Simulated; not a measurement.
Relaxing NaAg

The calculation used DFT PBE, scalar-relativistic, plane waves, PAW. Cutoff 420 eV, Γ-centred k mesh, Gaussian smearing, no spin polarisation in the final step.

The start puts NaAg on the zinc blende structure type (F-43m, No. 216), with Na in place of Zn, Ag in place of S, at a guessed volume.

```yaml
crystal:
  lattice:
    - [0.00000, 2.82255, 2.82255]
    - [2.82255, 0.00000, 2.82255]
    - [2.82255, 2.82255, 0.00000]
  atoms:
    - { symbol: Na, position: [0.00000, 0.00000, 0.00000] }
    - { symbol: Ag, position: [0.75000, 0.75000, 0.75000] }
```

Cell and atoms relax at zero pressure; the relaxation can't lower the symmetry of the start. After a coarse first stage the cell is made exact in the group found at 0.06 Å.

The zero of energy is the elements' standard structures at the same level; no fitted shifts are applied.

**Question.** Describe the relaxed structure.

**Answer.** It keeps F-43m (No. 216). The result has the zinc blende structure. Conventional cell: a = 6.894 Å. Around Na lie 4 Ag at 2.99 Å; Ag is coordinated by 4 Na at 2.99 Å.

```
Na Ag
1.0
     0.00000    3.44703    3.44703
     3.44703    0.00000    3.44703
     3.44703    3.44703    0.00000
Na Ag
1 1
Direct
  0.00000 0.00000 0.00000
  0.75000 0.75000 0.75000
```

**Question.** What are its volume, energy, density and gap?

**Answer.** The volume per atom is 40.96 Å³ and the density is 2.65 g/cm³. The energy over the elements is 0.375 eV/atom and the gap on the 8×8×8 mesh is 0.79 eV.

The final run used a 8×8×8 mesh on its 2-atom cell and 0.02 eV smearing. A later test with randomly moved atoms lowered the energy by 367 meV/atom on a coarse mesh, so it isn't stable against such moves and is likely a saddle point held by symmetry.

Cost: 6 runs of about 22 core-minutes in all, on Intel Xeon Platinum 8259CL (Skylake/Cascade Lake) (shared hosts).